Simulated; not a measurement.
# Cu/C/Cu: current against voltage, part 4 of 5

Aim: the current through Cu/C/Cu at finite bias, with the potential solved under that bias. Both electrodes are Cu fcc(111); the barrier is C diamond(111) (whole bilayers). In the first transport cell, after relaxation, the nearest pair of electrode and barrier is Cu–C at 2.04 Å, along the normal, at the lower face and Cu–C at 2.04 Å, along the normal, at the upper one. All share a net of side 2.567 Å, which strains the lower electrode by +0.0 % and the barrier by +1.7 %, against typed lattice constants near PBE's. The first steps treat the bulk electrodes alone.

PBE DFT, plane waves, PAW files (the session's first sound run).

So far. Step 3 (Relaxing the interfaces): The largest force component on a free atom ends at 0.018 eV/Å. The work functions of the outer faces are 4.81 and 4.81 eV. Step 4 (Current against voltage): All 5 points reached self-consistency. On every other mesh point the currents change by up to 2 %. The leads' potential repeats within 70 meV, on the large side, so longer leads could move the currents.

**5. Transmission over a wide range of energy**

This step: PBE DFT, plane waves, PAW files; ballistic transmission by layer matching between semi-infinite leads.

System of this step: Cu/C/Cu. The cell holds 20 atoms: 16 Cu and 4 C. Cell: a = 2.567 Å, b = 2.567 Å, c = 49.914 Å, α = 90.0°, β = 90.0°, γ = 120.0°. Regions: left electrode, 8 atoms (8 Cu); barrier, 4 atoms (4 C); right electrode, 8 atoms (8 Cu). Vacuum lies along c.

The relaxed core is set between ideal electrode layers (this cell holds 4 atomic planes between the electrodes; where that differs from the relaxed slab, whole periods were copied in or cut out without a new relaxation), which the solver continues as semi-infinite leads. A wide energy window on a coarse mesh (18×18) shows where the Fermi level lies against the barrier's bands; the projected density of states shows how far the metals' states reach in.

File input.yaml:

```yaml
crystal:
  lattice:
    - [2.567, 0.0, 0.0]
    - [-1.2835, 2.2230872115, 0.0]
    - [0.0, 0.0, 49.9142757552]
  atoms:
    - { symbol: Cu, position: [0.66666667, 0.33333333, 0.1402404401] }
    - { symbol: Cu, position: [0.0, 0.0, 0.1822049423] }
    - { symbol: Cu, position: [0.33333333, 0.66666667, 0.2241694446] }
    - { symbol: Cu, position: [0.66666667, 0.33333333, 0.2661339468] }
    - { symbol: Cu, position: [0.0, 0.0, 0.308098449] }
    - { symbol: Cu, position: [0.33333333, 0.66666667, 0.3500629513] }
    - { symbol: Cu, position: [0.66666667, 0.33333333, 0.3920274535] }
    - { symbol: Cu, position: [0.0, 0.0, 0.4339136592] }
    - { symbol: C, position: [0.0, 0.0, 0.4748459258] }
    - { symbol: C, position: [0.33333333, 0.66666667, 0.4837241475] }
    - { symbol: C, position: [0.33333333, 0.66666667, 0.5156696044] }
    - { symbol: C, position: [0.66666667, 0.33333333, 0.5251540738] }
    - { symbol: Cu, position: [0.66666667, 0.33333333, 0.5660863406] }
    - { symbol: Cu, position: [0.0, 0.0, 0.6079725465] }
    - { symbol: Cu, position: [0.33333333, 0.66666667, 0.6499370487] }
    - { symbol: Cu, position: [0.66666667, 0.33333333, 0.691901551] }
    - { symbol: Cu, position: [0.0, 0.0, 0.7338660532] }
    - { symbol: Cu, position: [0.33333333, 0.66666667, 0.7758305554] }
    - { symbol: Cu, position: [0.66666667, 0.33333333, 0.8177950577] }
    - { symbol: Cu, position: [0.0, 0.0, 0.8597595599] }
kpoints:
  mp_grid: { grid: [12, 12, 1] }
scf:
  occupations: { method: fermi_dirac, width: 0.1 }
  max_iter: 150
hamiltonian:
  xc: pbe
output:
  transmission:
    kmesh: [18, 18]
    e_range: [-2.5, 2.5]
    de: 0.1
    leads: [[3, 4], [16, 17]]
  dos: { projected: true, e_range: [-6, 5], de: 0.05 }
  write_potential: true
  write_density: true
  volumetric_format: npy
```

Command:

```bash
dft run input.yaml --threads 4 --pin off --max-ram 16384MiB --backend cpu --events-out ev --progress --plain --runs-dir out
```

Numbers of over 12 decimals in the logs are rounded to 6 here.

The program printed:

```text
[...]
Crystal: 20 atoms, lattice volume = 284.844 Å³
Basis set: ecut = 420 eV, 5717 PW (Γ)
Bands: 192, of which v1, the nominal top of the filled ones, is band 160 counted from 1 (159 counted from 0)
Symmetry: 6 space group operations
[...]
k-points: 19 of 144 (time reversal used)
[...]
SCF iter   1: F=—  HF=-107003.068833 eV  |F-HF|=—  |Δ(HF+E_count)|=         —  Δρ=1.36e-2  dr2=3.34e1  ethr=1.77e-3  ⟨swp⟩=6.1  Hψ=13261  notcnv=0  defer=240
[...]
SCF iter  12: F=-107002.804938 eV  HF=-107002.804938 eV  |F-HF|=4.40e-8  |Δ(HF+E_count)|=   1.63e-8  Δρ=4.05e-6  dr2=5.96e-8  ethr=3.13e-11  ⟨swp⟩=10.9  Hψ=13931  notcnv=0
SCF 1 converged in 12 iterations: F = -107002.804938 eV  dr2 = 5.96e-8
[...]
transmission: 144 of 1406 steps passed
transmission: 284 of 1406 steps passed
[...]
transmission: 1406 of 1406 steps passed
[...]
SCF converged after 12 iterations
Free energy (F): -107002.804938 eV
[...]
Internal energy: -107002.590022 eV  (E = F + TS)
E sigma→0 (E₀):  -107002.697480 eV
Entropy (-TS):   -0.214916 eV (-10.746 meV/atom)
Fermi energy:    10.931583 eV
[...]
--- Band table (eV; the first three rows and the last of 19) ---
  k-point 0: bands = [... 156 lower, 9.2781, 9.2781, 9.2953, 9.2953, 9.3640, 9.3640, 9.3651, 9.3651, ... 28 higher]
  k-point 1: bands = [... 156 lower, 9.2812, 9.2939, 9.3680, 9.3690, 9.3999, 9.5166, 9.6242, 9.9006, ... 28 higher]
  k-point 2: bands = [... 156 lower, 9.3009, 9.3572, 9.3765, 9.3797, 9.4880, 9.5663, 9.8440, 10.1604, ... 28 higher]
  k-point 18: bands = [... 156 lower, 14.2104, 14.2333, 14.2368, 14.3528, 14.3531, 14.3688, 14.3688, 14.5368, ... 28 higher]
--- Transmission ---
  basis      : 55 plane waves across, 38 finite elements along
  points     : 37, standing for a mesh of 18 x 18
  energies   : 51 from -2.500000 to 2.500000 eV about the Fermi level, 0.100000 eV apart; the leads are filled to 0.000000 eV, and channels, transmission and decay are at 0.000000 eV
  crystal 0  : Cu1, at the sites [3, 4], period 2.0946 Å, over 16.76 Å; its Hamiltonian steps by up to 30.6 meV: too much for a lead, lay more layers or, if its atoms are ordered, name the step of that order
    offset         : up to 0.0000 Å between an atom of the period and one for which it stands
    channels       : 8.055556e-1 a spin
    conductance    : none, the energies end too early or step too widely for 300 K: set another output.transmission.e_range or a lower de, or, where they end at an eighth of basis.ecutwfc, a higher one
    slowest decay  : 0.0835 /Å at (0.4444, 0.1111)
[...]
channels       : 8.055556e-1 a spin
[...]
slowest decay  : 0.0911 /Å at (0.4444, 0.1111)
  junction   : crystal 0 to crystal 1, 15.03 to 34.19 Å
    transmission   : 4.814337e-1 a spin
[...]
```

It took 92 s on 4 threads of Arm Neoverse V2, shared host; peak memory 2 GiB.

Numbers from this step:

```yaml
free_energy: -107002.8049 eV
fermi_energy: 10.93 eV
level_to_which_the_leads_are_filled: 0 eV from the Fermi level
transmission_at_the_fermi_level_a_spin_zone_mean: 0.4814
channels_of_the_lower_lead: 0.8056
channels_of_the_upper_lead: 0.8056
potential_step_in_the_lower_lead: 30.6 meV
potential_step_in_the_upper_lead: 16.2 meV
```

One spin. Transmission, zone mean against energy, zero at the Fermi level:

```tsv
energy (eV)	transmission, zone mean
-2.50	0.434
-2.40	0.559
-2.20	0.687
-2.10	0.757
-2.00	0.723
-1.80	0.559
-1.70	0.486
-1.60	0.424
-1.40	0.383
-1.30	0.480
-1.10	0.488
-1.00	0.495
-0.90	0.499
-0.70	0.564
-0.60	0.561
-0.50	0.575
-0.40	0.584
-0.30	0.569
-0.20	0.575
-0.10	0.517
0.00	0.481
0.10	0.454
0.20	0.432
0.30	0.395
0.50	0.353
0.60	0.319
0.70	0.286
0.90	0.216
1.00	0.198
1.10	0.183
1.30	0.138
1.40	0.127
1.60	0.0868
1.70	0.0725
1.80	0.0637
2.00	0.0661
2.10	0.0818
2.20	0.0306
2.40	0.0268
2.50	0.0255
```

One spin. The open channels, zone mean by energy, zero at the Fermi level:

```tsv
energy (eV)	lower lead	upper lead
-2.50	1.49	1.49
-2.30	1.75	1.75
-2.20	1.70	1.66
-2.00	1.61	1.61
-1.80	1.57	1.57
-1.60	1.87	1.83
-1.50	0.966	0.966
-1.30	0.577	0.540
-1.10	0.614	0.614
-0.90	0.676	0.676
-0.80	0.676	0.676
-0.60	0.713	0.713
-0.40	0.731	0.731
-0.30	0.806	0.769
-0.10	0.806	0.806
0.00	0.806	0.806
0.10	0.806	0.806
0.30	0.787	0.787
0.40	0.787	0.787
0.60	0.824	0.824
0.80	0.880	0.880
0.90	0.843	0.843
1.10	0.843	0.843
1.30	0.824	0.824
1.50	0.815	0.815
1.60	0.815	0.815
1.80	0.815	0.815
2.00	0.815	0.815
2.20	0.741	0.741
2.30	0.741	0.741
2.50	0.741	0.741
```

Transmission over k1 and k2. At 0.0000 eV from the Fermi level.

Ten even steps from '_' (0.000) to '@' (0.998):
```
++@@##==::__::==##@@++______________
**##++============++##**____________
##======++**##**++======##__________
__::==++**%%%%%%%%**++==::__________
____==**%%@@@@@@@@@@%%**==__________
##::==##%%@@@@@@@@@@@@%%##==::##____
**====**%%@@@@==..==@@@@%%**====**__
++##==++%%@@@@..____..@@@@%%++==##++
++@@++==**@@@@==______==@@@@**==++@@
++++##==++%%@@@@..____..@@@@%%++==##
**__**====**%%@@@@==..==@@@@%%**====
##____##::==##%%@@@@@@@@@@@@%%##==::
____________==**%%@@@@@@@@@@%%**==__
____________::==++**%%%%%%%%**++==::
##__________##======++**##**++======
**____________**##++============++##
++______________++@@##==::__::==##@@
++++**##____##**++++++**##____##**++
```
Columns: k1 (b1) from -0.5 to 0.444; rows upwards: k2 (b2) from -0.5 to 0.444.

Open channels of the lower lead over k1 and k2. At 0.0000 eV from the Fermi level.

Ten even steps from '0' (0.00) to '9' (1.00):
```
999999999990000000
999999999999000000
999999999999900000
999999999999990000
999999999999999000
999999999999999900
999999999999999990
999999990099999999
999999990009999999
999999999009999999
909999999999999999
900999999999999999
900099999999999999
900009999999999999
900000999999999999
900000099999999999
900000009999999999
999999999999999999
```
Columns: k1 (b1) from -0.5 to 0.444; rows upwards: k2 (b2) from -0.5 to 0.444.

Projected DOS an atom over height of the atomic layer and energy from the Fermi level. Layers: Cu Cu Cu Cu Cu Cu Cu Cu C2 C C Cu Cu Cu Cu Cu Cu Cu Cu; projections on atoms miss part of the total, and the computed bands can run out at the top of the range; a column is the mean of 2 neighbouring layers, the last of those left over.

Values in states/eV, 22 rows by 10 columns, each cell a mean:
```
0.10 0.13 0.17 0.14 0.05 0.11 0.17 0.14 0.13 0.08
0.08 0.16 0.19 0.14 0.04 0.09 0.17 0.19 0.13 0.06
0.05 0.08 0.09 0.09 0.02 0.06 0.09 0.08 0.07 0.05
0.05 0.05 0.05 0.06 0.01 0.05 0.06 0.05 0.05 0.05
0.09 0.08 0.07 0.09 0.02 0.08 0.07 0.07 0.09 0.09
0.12 0.10 0.08 0.10 0.03 0.09 0.09 0.09 0.11 0.11
0.15 0.13 0.12 0.12 0.04 0.11 0.11 0.13 0.14 0.15
0.19 0.17 0.17 0.13 0.06 0.13 0.15 0.17 0.18 0.18
0.21 0.19 0.20 0.16 0.08 0.18 0.18 0.19 0.20 0.22
0.26 0.23 0.23 0.25 0.14 0.32 0.23 0.22 0.23 0.27
0.29 0.28 0.28 0.40 0.16 0.46 0.29 0.28 0.28 0.31
0.34 0.33 0.34 0.42 0.16 0.42 0.34 0.33 0.32 0.39
1.04 0.79 0.71 0.54 0.13 0.40 0.61 0.73 0.86 1.19
4.80 4.07 4.20 3.50 0.15 1.61 4.09 4.11 4.23 5.22
3.31 3.29 3.31 3.57 0.23 2.07 3.32 3.27 3.04 3.84
4.25 3.64 3.58 4.11 0.28 2.37 3.72 3.61 3.67 4.82
2.39 2.98 2.95 2.76 0.30 1.50 2.87 2.99 2.84 2.07
1.92 2.06 2.07 2.19 0.34 1.49 2.00 2.12 2.13 1.54
1.44 1.75 1.75 1.76 0.30 0.93 1.91 1.74 1.84 0.93
0.72 0.98 0.98 0.84 0.32 0.47 1.02 0.98 0.98 0.47
0.33 0.41 0.42 0.37 0.27 0.30 0.41 0.43 0.39 0.28
0.21 0.26 0.26 0.25 0.46 0.30 0.25 0.26 0.25 0.19
```
Columns: height of the atomic layer (Å) from 8.05 to 42.9 (not evenly spaced); rows upwards: energy from the Fermi level (eV) from -6 to 5.

At the Fermi level the transmission is 0.48, as a zone mean for one spin on this coarse mesh. At the Fermi level the layers of this cell's barrier hold from 0.068 to 0.45 states an eV and atom: none is empty there, through tails of the electrodes' states or through bands of its own. In the worse lead the potential repeats within 31 meV, which the program flags as too much for a lead, so G carries that doubt.

(Continued in part 5 of 5.)

[Logs are printed without paths, hosts, clocks, repeated set-up lines and the standing remarks that a program may print on its own settings, such as how far it seeks lower states.]

[Hosts, paths, dates, database ids (printed as entryN), source tags and the programs' standing remarks are cut or masked in the printed files.]
